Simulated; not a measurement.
SnSe2, CdCl2 type, relaxed with r2SCAN+rVV10, was run under altered settings. All numbers are computed, without spin polarisation but where a row says otherwise.

```
CELL_PARAMETERS angstrom
1.91229 1.10406 6.33509
-1.91229 1.10406 6.33509
0.00000 -2.20812 6.33509
ATOMIC_POSITIONS crystal
Sn 0.00000 0.00000 0.00000
Se 0.25056 0.25056 0.25056
Se 0.74944 0.74944 0.74944
```

The base run's other keys:
```yaml
kpoints:
  mp_grid: { grid: [4, 4, 4] }
hamiltonian:
  xc: hse06
scf:
  occupations: { method: fixed }
  n_extra_bands: 4
```

It takes 18 iterations with 1545 plane waves at 420 eV and 13 k points, and leaves a mean stress of +0.46 GPa. The gap over this mesh is 1.051 eV.

Outcomes, with energy and stress as changes against the base:

| setting | outcome | ΔF (meV/atom) | Δ mean stress (GPa) | gap on the mesh (eV) | iterations |
| --- | --- | --- | --- | --- | --- |
| PBE hybrid, exx coeff 1.5, unscreened | refused | – | – | – | – |
| PBE hybrid, exx coeff -0.2, unscreened | refused | – | – | – | – |
| hamiltonian.xc: pbe0 | converged | – | -0.2 | 1.720 | 18 |
| scf.exx.max_outer_iter: 1 | refused | – | – | – | – |
| kpoints.mp_grid.grid: [1, 1, 8] | converged, warned | +1296 | +9.3 | 2.042 | 20 |
| basis.ecutwfc: -100 | refused | – | – | – | – |

A dash marks a value that wasn't obtained or can't be compared. Stress is positive in compression. Its mean hides that meshes of lower symmetry stress the axes unequally.

- PBE hybrid, exx coeff 1.5, unscreened. The program doesn't start. Error: invalid value for `hamiltonian.xc.exx.coeff`: must be finite and in (0, 1]; got 1.5
- PBE hybrid, exx coeff -0.2, unscreened. It is rejected at once. Error: invalid value for `hamiltonian.xc.exx.coeff`: must be finite and in (0, 1]; got -0.2
- hamiltonian.xc: pbe0. The mean stress moves by -0.2 GPa and the gap on the mesh by +0.668 eV (to 1.720). It's another functional on the same cell, so totals aren't comparable.
- scf.exx.max_outer_iter: 1. The program doesn't start. Error: invalid value for `scf.exx.max_outer_iter`: an exchange loop that starts behind the semilocal warm-up accepts no state before cycle 2, and this deck runs one: type 2 or more, or drop the key
- kpoints.mp_grid.grid: [1, 1, 8]. The free energy moves by +1296 meV an atom, the mean stress by +9.3 GPa (single components by up to 23.9) and the gap on the mesh by +0.990 eV (to 2.042). The mesh breaks the crystal's symmetry, so the stress, and any force that symmetry no longer fixes, lose it too. The gap changes mostly because other points are sampled; a mesh that misses a band edge overestimates it. The mesh is too coarse. Warned: symmetry narrowed by mesh.
- basis.ecutwfc: -100. The input is refused before any iteration. Error: invalid value for `basis.ecutwfc`: must be finite and > 0; got -100 eV

No spin-orbit coupling is included; it can move band edges with weight on the heavy atoms by tenths of an eV.

The stress of a hybrid is loosely converged in these runs.

The meshes of the hybrids are coarse, so their gaps aren't converged to the digits shown.
